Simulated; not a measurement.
**A sheet of ZnS under strain**

A free-standing layer, 4 atoms in a cell of 3.946 × 3.946 Å at 90° (antiPbO type), 2.72 Å between its outer nuclei, built from a prototype, its stability not tested in these runs. The program: PBE+D3(BJ), PAW, 420 eV, 6×6×1 mesh. It is strained by x per cent equally along both axes, atoms relaxed; y is the tensile stress along x per length. The small cell can't ripple, as a free sheet would under compression.

| x (%) | y (N/m) |
| --- | --- |
| -4.0 | -2.51 |
| -2.0 | ? |
| 0.0 | 0.00 |
| 2.0 | 0.91 |
| 4.0 | 1.64 |
| 7.0 | 2.42 |

Fit y = c1 x + c2 x² to the other rows, give the stiffness, and predict the missing row.

Least squares on the rows shown. y = 0.5213 x − 0.02549 x². The stiffness C11 + C12 is 100 c1 = 52 N/m. At x = -2.0 the fit asked for gives -1.14 N/m. The run gave -1.12 N/m, so the fit is 0.02 N/m too low, within the rms miss on the fitted rows (0.03 N/m).

Timing: 6 of the runs behind this (inputs of 4 atoms) took 10 to 26 s of wall time each (median 21 s), on 2 threads of Arm Neoverse V2. The hosts were shared, so the times are rough. The program was a development build.
